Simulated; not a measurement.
Theory: DFT PBE, scalar-relativistic, plane waves, PAW. All cells share a 420 eV cutoff and Γ-centred k meshes spaced at most about 0.3 Å⁻¹ (about 0.25 or finer for metals, 2π included). No spin polarisation.

Temperature and zero-point effects are left out.

Two relaxed structures of InAg₄Cl₃:

A. Space group Pmmm (No. 47), orthorhombic, a = 3.512 Å, b = 6.378 Å, c = 8.459 Å. In has 4 Ag at 2.79 Å, 2 Ag at 3.19 Å and 2 In at 3.51 Å; around Ag on a site of symmetry mmm lie 4 Cl at 2.72 Å, 2 Cl at 3.19 Å and 2 Ag at 3.51 Å; around Ag on a site of symmetry mm2 lie 2 Cl at 2.70 Å, 2 In at 2.79 Å, 2 Cl at 3.19 Å and 2 Ag at 3.51 Å; Ag on a second site of symmetry mmm has 4 Cl at 2.78 Å, 2 In at 3.19 Å and 2 Ag at 3.51 Å; Cl on a site of symmetry mm2 has 4 Ag at 2.72–2.78 Å, 2 Ag at 3.19 Å and 2 Cl at 3.51 Å; 1 more site not described.

B. Space group P3m1 (No. 156), trigonal, a = 7.271 Å, c = 6.154 Å. In is surrounded by 3 Cl at 2.67 Å and 3 Ag at 3.21 Å; Ag on a site of symmetry m has 1 Cl at 2.53 Å, 3 Ag at 2.74–2.85 Å and 1 In at 3.21 Å; around Ag on a site of symmetry 3m lie 3 Cl at 2.64 Å and 3 Ag at 2.74 Å; Cl is surrounded by 2 Ag at 2.53–2.64 Å and 1 In at 2.67 Å.

Problem. Which form is favoured at zero pressure, and by what margin per atom?

Solution. B is lower, by 80 meV/atom. A has space group Pmmm (No. 47), 23.7 Å³/atom and no gap on its mesh; B has space group P3m1 (No. 156), 35.2 Å³/atom and a gap of 0.95 eV. Counting Cl atoms around Ag and In (those within 1.25 times the shortest such distance or 1.15 times the sum of covalent radii; a plus sign parts nearer from farther groups; the shortest distance is added where it is long for a bond; a slash parts the counts of unlike sites), A has In 10 from 4.2 Å, Ag 2+2/4/4+2 and B has In 3, Ag 1/3. The lower one is the more open, so pressure narrows the difference. Both come from invented guesses. The lowest form computed isn't among them: it has space group R3m (No. 160), 30.6 Å³/atom and lies 80 meV/atom below the best shown.

Kohn–Sham gaps at this level usually fall short of measured ones. Cells relaxed within their symmetry can be saddle points. Some structure types and database cells were kept out of the candidates from the start, so a known form may be missing.
